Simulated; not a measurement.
# Two states of MnAs

```xyz
4
Lattice="2.5465 2.5465 0.0000 -2.5465 2.5465 0.0000 0.0000 0.0000 5.0931" Properties=species:S:1:pos:R:3 pbc="T T T"
Mn    0.0000    0.0000    0.0000
Mn    0.0000    2.5465    2.5465
As    0.0000    0.0000    2.5465
As    0.0000    2.5465    0.0000
```

Method: r2SCAN, with U_eff = 4.96 eV on Mn d (all-electron-ortho-atomic projectors); PAW, plane waves to 500 eV, 5×5×4 (shifted by 0, 0, 0.5 steps) mesh, fermi-dirac occupations (width 0.1 eV), atoms fixed.

State A: Mn1 up, Mn2 up, As3 down, As4 down (collinear spin). State B: Mn1 up, Mn2 down (collinear spin).

Compare the two self-consistent states.

State A is lower by 20.9 meV an atom at zero smearing.

| state | free energy (meV/atom) | largest moment in a small sphere (μB) | net moment (μB/cell) | gap on mesh (eV) | pressure (GPa) | largest force (eV/Å) |
| --- | --- | --- | --- | --- | --- | --- |
| A | 0.0 | 4.26 | 8.13 | metal | 19.6 | 0.00 |
| B | 21.1 | 4.25 | 0.00 | metal | 20.2 | 0.00 |

Origin: a known structure type with other elements, at an estimated volume, so it need not be a known compound. Caveats: the k mesh is coarse if the cell is a metal; atoms or cell far from equilibrium.

Time and hardware: of two timed runs behind this (inputs of 4 atoms), the shorter took 43 s of wall time and the longer 48 s, on one thread (processor not recorded). The program was a development build.
